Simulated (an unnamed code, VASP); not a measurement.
# SnS: VASP beside the unnamed code

Contents of INCAR:

```
ALGO = Normal
EDIFF = 1E-6
ENCUT = 520
GGA = PE
ISIF = 2
ISMEAR = -1
LASPH = T
LCHARG = F
LREAL = F
LWAVE = F
NBANDS = 17
NELM = 100
PREC = Accurate
SIGMA = 0.02
```

File KPOINTS:

```
k-points
0
Gamma
  8 8 8
```

File POSCAR:

```
SnS
1.0
    0.0000000000      3.2504939642      3.2401255624
    3.2504939642      0.0000000000      3.2401255624
    3.2504939642      3.2504939642      0.0000000000
Sn S
1 1
Direct
    0.0000000000      0.0000000000      0.0000000000
    0.2500000000      0.2500000000      0.2500000000
```

Input for the unnamed code:

```yaml
crystal:
  lattice:
    - [0.0, 3.2504939642, 3.2401255624]
    - [3.2504939642, 0.0, 3.2401255624]
    - [3.2504939642, 3.2504939642, 0.0]
  atoms:
    - { symbol: Sn, position: [0.0, 0.0, 0.0] }
    - { symbol: S, position: [0.25, 0.25, 0.25] }
kpoints:
  mp_grid: { grid: [8, 8, 8] }
  band_path:
    path:
      - [0.0, 0.0, 0.0]
      - [-0.5, -0.5, 0.0]
      - [-0.375, -0.375, 0.25]
      - [-0.375, 0.0, 0.375]
      - [0.0, 0.0, 0.5]
      - [-0.5, -0.25, 0.25]
    npoints: 1
hamiltonian:
  xc: pbe
scf:
  occupations: { method: fermi_dirac, width: 0.02 }
  n_extra_bands: 4
output:
  forces: true
  stress: true
  eigenvalues: true
```

Change from the starting cell: biaxial_xy strain +0.3%.

Alike in both runs: task single point; functional PBE; k mesh 8 × 8 × 8; occupations fermi-dirac, width 0.02 eV; no spin polarisation.

|  | VASP | unnamed code |
| --- | --- | --- |
| version | VASP 6.6.1 | unnamed code |
| potentials or method | VASP PAW PBE potentials, release 64 (Sn_d, S) | plane waves, PAW |
| plane-wave cutoff (eV) | 520 | 420 |
| valence electrons in the cell | 20 | 20 |

```csv
,VASP,unnamed code,unnamed code less VASP
pressure (GPa),0.5,0.5,+0.03
```

Caveats: spin-orbit coupling is left out, which moves the levels of the heavy elements. A k mesh can miss the band edges.
